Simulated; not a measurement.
Level of theory: DFT PBE, scalar-relativistic, plane waves, PAW. Settings: cutoff 420 eV, Γ-centred meshes spaced at most about 0.3 Å⁻¹, and about 0.25 Å⁻¹ or finer for metals (2π included), Gaussian smearing. No spin polarisation.

Temperature and zero-point effects are left out.

Question: Which of these relaxed structures of ZrSi4Pd is the lowest in energy?
A.

```cif
data_structure
_symmetry_space_group_name_H-M 'F-43m'
_symmetry_Int_Tables_number 216
_cell_length_a 7.1302
_cell_length_b 7.1302
_cell_length_c 7.1302
_cell_angle_alpha 90.000
_cell_angle_beta 90.000
_cell_angle_gamma 90.000
_cell_volume 362.49
loop_
_atom_site_label
_atom_site_type_symbol
_atom_site_symmetry_multiplicity
_atom_site_Wyckoff_symbol
_atom_site_fract_x
_atom_site_fract_y
_atom_site_fract_z
_atom_site_occupancy
Zr1 Zr 4 c 0.25000 0.25000 0.25000 1
Si1 Si 16 e 0.87348 0.37348 0.12652 1
Pd1 Pd 4 a 0.00000 0.00000 0.00000 1
```

B.

```cif
data_structure
_symmetry_space_group_name_H-M 'P6/mmm'
_symmetry_Int_Tables_number 191
_cell_length_a 4.3585
_cell_length_b 4.3585
_cell_length_c 5.7390
_cell_angle_alpha 90.000
_cell_angle_beta 90.000
_cell_angle_gamma 120.000
_cell_volume 94.41
loop_
_atom_site_label
_atom_site_type_symbol
_atom_site_symmetry_multiplicity
_atom_site_Wyckoff_symbol
_atom_site_fract_x
_atom_site_fract_y
_atom_site_fract_z
_atom_site_occupancy
Zr1 Zr 1 a 0.00000 0.00000 0.00000 1
Si1 Si 4 h 0.33333 0.66667 0.71442 1
Pd1 Pd 1 b 0.00000 0.00000 0.50000 1
```

Answer: A. The other, B, lies 21 meV/atom higher. Forms: A F-43m; B P6/mmm. Counting Si atoms around Pd and Zr (those within 1.25 times the shortest such distance or 1.15 times the sum of covalent radii; the shortest distance is added where it is long for a bond): A has Zr 12, Pd 12 from 3.0 Å; B has Zr 12, Pd 12. A holds Si–Si bonds in all directions (shortest 2.49 Å); B holds Si–Si nets (shortest 2.46 Å). Both come from invented guesses. The lowest form computed isn't among them: it has space group P4/mmm (No. 123), 15.5 Å³/atom and lies 194 meV/atom below the best shown.

For metals, differences of a few meV/atom aren't resolved. Cells relaxed within their symmetry can be saddle points. Some structure types and database cells were kept out of the candidates from the start, so a known form may be missing.
